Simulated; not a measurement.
## Fe, hcp: geometry optimisation

All numbers below come from an electronic-structure code, DFT, PBE, plane waves (420 eV) with PAW, scalar-relativistic.

k-point mesh 14×14×8, Fermi-Dirac smearing 0.1 eV, no spin polarisation. Cell and atoms relax.

Starting structure:

```yaml
crystal:
  lattice:
    - [2.55376, 0.00000, 0.00000]
    - [-1.27688, 2.21162, 0.00000]
    - [0.00000, 0.00000, 4.17029]
  atoms:
    - { symbol: Fe, position: [0.33333, 0.66667, 0.25000] }
    - { symbol: Fe, position: [0.66667, 0.33333, 0.75000] }
```

What cell does the relaxation end in?

P6_3/mmc with a = 2.462 Å, c = 3.893 Å (c/a = 1.581); 10.21 Å³ per atom against 11.78 at the start (-13.3 %).

How much energy does the relaxation gain?

173.4 meV per atom.

Spin polarisation is off here; a magnetic state may lie lower.

Timing: the PBE relaxation behind this (2 atoms in its input) took 42 s (wall time) on one thread (processor not recorded). The program was a development build.
